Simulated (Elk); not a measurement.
# A metal with nuclear charge 12.71 (Mg–Al)

Fractional nuclear charges stand for the mean of neighbouring elements (the virtual-crystal approximation); no such atom exists.

Elk 11.2.3 (with local patches), all-electron APW+lo, LDA, scalar-relativistic bands, R·Kmax = 7.5, lmax = 8, energies extrapolated to zero smearing, Fermi–Dirac smearing of 0.054 eV, spheres of 2.58 bohr, meshes bcc 16×16×16, fcc 16×16×16, hcp 15×15×8; all structures at 18.36 Å³/atom, hcp at c/a = 1.62. For eight real non-magnetic metals such differences agreed with a second LAPW code within 2 meV/atom on the same meshes, but the meshes themselves leave up to 10 meV/atom. N(EF) comes from the interpolated density of states. The volume was set, not relaxed.

| structure | E − E(bcc, no spin) (meV/atom) | N(EF), interpolated DOS (states/eV/atom) |
| --- | --- | --- |
| bcc | 0.0 | 0.41 |
| fcc | -73.7 | ? |
| hcp | -47.9 | ? |

Problem. Fill in "N(EF), interpolated DOS (states/eV/atom)" for the row "hcp".

Solution. 0.42.

Problem. What belongs in the row "fcc", column "N(EF), interpolated DOS (states/eV/atom)"?

Solution. 0.47.

Cost: 3 timed runs behind this took 14 to 33 s of wall time each, on one thread of Arm Neoverse N1. Launch command: `OMP_NUM_THREADS=1 elk`. The hosts were shared with other jobs, which can slow a run.
